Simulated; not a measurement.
Ca3SiO in the antiperovskite structure was relaxed with 4 functionals, cell and atoms free, the symmetry of the start kept (meshes: PBE 6×6×6, r2SCAN 6×6×6, PBEsol 6×6×6, LDA 6×6×6). These are computed values for a spin-unpolarised cell that may be hypothetical; none is a measurement.

The r2SCAN result:
```
CELL_PARAMETERS angstrom
4.69612 0.00000 0.00000
0.00000 4.69612 0.00000
0.00000 0.00000 4.69612
ATOMIC_POSITIONS crystal
Si 0.00000 0.00000 0.00000
O 0.50000 0.50000 0.50000
Ca 0.50000 0.50000 0.00000
Ca 0.50000 0.00000 0.50000
Ca 0.00000 0.50000 0.50000
```

The symmetry is Pm-3m (No. 221, cubic); a = 4.696 Å in the conventional setting, 20.71 Å³ an atom. Si is surrounded by 12 Ca at 3.32 Å; O is surrounded by 6 Ca at 2.35 Å; Ca is surrounded by 2 O at 2.35 Å and 4 Si at 3.32 Å.

Problem. Order the functionals by the relaxed volume, smallest first.
A. PBEsol
B. PBE
C. r2SCAN
D. LDA

Solution. D (19.43 Å³/atom), A (20.20 Å³/atom), C (20.71 Å³/atom), B (20.99 Å³/atom).

Problem. What lattice does LDA give?

Solution. a = 4.597 Å; the volume differs by -6.2 % from r2SCAN's. Around Si lie 12 Ca at 3.25 Å; around O lie 6 Ca at 2.30 Å; around Ca lie 2 O at 2.30 Å and 4 Si at 3.25 Å.

Problem. What lattice does PBE give?

Solution. a = 4.717 Å; the volume differs by +1.3 % from r2SCAN's. Around Si lie 12 Ca at 3.34 Å; around O lie 6 Ca at 2.36 Å; around Ca lie 2 O at 2.36 Å and 4 Si at 3.34 Å.

Problem. Held at the r2SCAN cell, what mean stress do LDA and PBE find, and does its sign point to their own minimum?

Solution. Yes. LDA -4.04 GPa, and its relaxed volume is -6.2 % from r2SCAN's; PBE +0.82 GPa, and its relaxed volume is +1.3 % from r2SCAN's. Compression counts positive, so a positive stress asks for a larger cell.

Wall time of the runs with 5 atoms in the input: LDA single point, 1.3 s; PBE band structure, 2.5 s; PBEsol relaxation, 5.2 s; LDA relaxation, 5.8 s; PBE relaxation, 6.7 s; r2SCAN relaxation, 10 s. They ran on 2 threads of AMD EPYC 7R13 (Zen 3). Launch command: `dft run input.yaml --threads 2 --pin off --max-ram 20275MiB --backend cpu --events-out ev --progress --plain --runs-dir out`. Each time covers all that its run computed. The hosts were shared with other jobs. The program was a development build.
